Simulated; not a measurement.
The calculation used an electronic-structure code, DFT PBE, scalar-relativistic, plane waves, PAW. All cells share a 420 eV cutoff and Γ-centred k meshes spaced at most about 0.3 Å⁻¹ (about 0.25 or finer for metals, 2π included). No spin polarisation.

Temperature and zero-point effects are left out.

Two relaxed structures of ScS₄:

A.

```xyz
5
Lattice="3.5512 0.0000 0.0000 -1.7756 3.0754 0.0000 0.0000 0.0000 10.8128" Properties=species:S:1:pos:R:3 pbc="T T T"
Sc    0.0000    0.0000    0.0000
S     0.0000    0.0000    4.4591
S     0.0000    0.0000    6.3537
S     1.7756    1.0251    9.3112
S     0.0000    2.0503    1.5016
```

B.

```xyz
10
Lattice="5.4374 0.0000 0.0000 0.0000 5.4374 0.0000 0.0000 0.0000 6.9027" Properties=species:S:1:pos:R:3 pbc="T T T"
Sc    0.0000    0.0000    1.7257
Sc    0.0000    0.0000    5.1770
S     0.7126    1.9612    0.0000
S     3.4762    0.7126    0.0000
S     4.7248    3.4762    0.0000
S     1.9612    4.7248    0.0000
S     4.7248    1.9612    3.4513
S     1.9612    0.7126    3.4513
S     0.7126    3.4762    3.4513
S     3.4762    4.7248    3.4513
```

Problem. Which would you expect to be lower, and how large is the difference?

Solution. B is lower, by 119 meV/atom. A has space group P-3m1 (No. 164), 23.6 Å³/atom and no gap on its mesh; B has space group P4/mcc (No. 124), 20.4 Å³/atom and no gap. Counting S atoms around Sc (those within 1.25 times the shortest such distance or 1.15 times the sum of covalent radii), A has Sc 6 and B has Sc 8. A and B both hold S–S pairs. Both come from invented guesses. The lowest form computed isn't among them: it has space group P4/nbm (No. 125), 22.2 Å³/atom and lies 8 meV/atom below the best shown.

No dispersion correction is applied, so the spacing and binding between layers, chains or molecules are poorly described (P-3m1), and this can change margins and order among such cells. In P-3m1 an odd number of electrons in the primitive cell allows no gap without spin; a larger cell or a magnetic state could open one. A magnetic state wasn't ruled out in cells without spin, among them P-3m1. Cells relaxed within their symmetry can be saddle points. Some candidate types were left out of the draw beforehand, so a known form may be missing.
